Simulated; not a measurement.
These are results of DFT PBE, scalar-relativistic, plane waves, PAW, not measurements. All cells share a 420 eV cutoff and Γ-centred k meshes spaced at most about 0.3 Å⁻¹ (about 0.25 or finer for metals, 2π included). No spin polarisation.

All energies are static (0 K, no zero-point motion).

Two relaxed structures of Ta5AlB2:

1.

```xyz
16
Lattice="-3.1474 3.1474 5.8829 3.1474 -3.1474 5.8829 3.1474 3.1474 -5.8829" Properties=species:S:1:pos:R:3 pbc="T T T"
Ta    1.0572    4.2045    1.5889
Ta    1.0572    4.2045   -1.5889
Ta    2.0902   -1.0572    4.2940
Ta    2.0902   -1.0572    7.4719
Ta    2.0902    1.0572    1.5889
Ta    2.0902    1.0572   -1.5889
Ta    1.0572    2.0902    4.2940
Ta    1.0572    2.0902    7.4719
Ta    0.0000    0.0000    5.8829
Ta    0.0000    0.0000    0.0000
Al    0.0000    0.0000    2.9415
Al    0.0000    0.0000    8.8244
B     2.3922    0.7551    5.8829
B     0.7551    2.3922    0.0000
B     3.9025    0.7551    0.0000
B    -0.7551    2.3922    5.8829
```

2.

```xyz
8
Lattice="3.1468 0.0000 0.0000 -1.5734 2.7252 0.0000 0.0000 0.0000 14.6345" Properties=species:S:1:pos:R:3 pbc="T T T"
Ta    1.5734    0.9084    4.8865
Ta    0.0000    1.8168    2.3253
Ta    1.5734    0.9084   12.3092
Ta    0.0000    1.8168    9.7480
Ta    0.0000    0.0000    7.3172
Al    0.0000    0.0000    0.0000
B     0.0000    0.0000    3.5803
B     0.0000    0.0000   11.0542
```

Question: Which is lower in energy, and by how much?

Answer: Cell 1 is lower, by 254 meV/atom. Cell 1 has space group I4/mcm (No. 140), 14.6 Å³/atom and no gap on its mesh; cell 2 has space group P-3m1 (No. 164), 15.7 Å³/atom and no gap. Counting Al or Ta atoms around B (for each partner element, those within 1.25 times its shortest distance or 1.15 times the sum of covalent radii, where it is the nearest in units of that sum or under 1.3), cell 1 has B 8 and cell 2 has B 6. The denser one is the lower, and pressure would at first widen the difference. In cell 1, around Ta on a site of symmetry m lie 3 B at 2.43–2.47 Å, 2 Al at 2.70 Å and 11 Ta at 2.83–3.43 Å; around Al lie 8 Ta at 2.70 Å and 2 Ta at 2.94 Å; B is surrounded by 1 B at 2.14 Å and 8 Ta at 2.43–2.51 Å; 1 more site not described. In cell 2, around Ta on a site of symmetry 3m lie 3 B at 2.24 Å and 12 Ta at 3.03–3.15 Å; Al is surrounded by 6 Ta at 2.95 Å, 6 Al at 3.15 Å and 2 B at 3.58 Å; around B lie 6 Ta at 2.21–2.24 Å, 6 B at 3.15 Å and 1 Al at 3.58 Å; 2 more sites not described. Both come from invented guesses.

Spin–orbit coupling, which can matter for Ta, is left out. Cells relaxed within their symmetry can be saddle points.
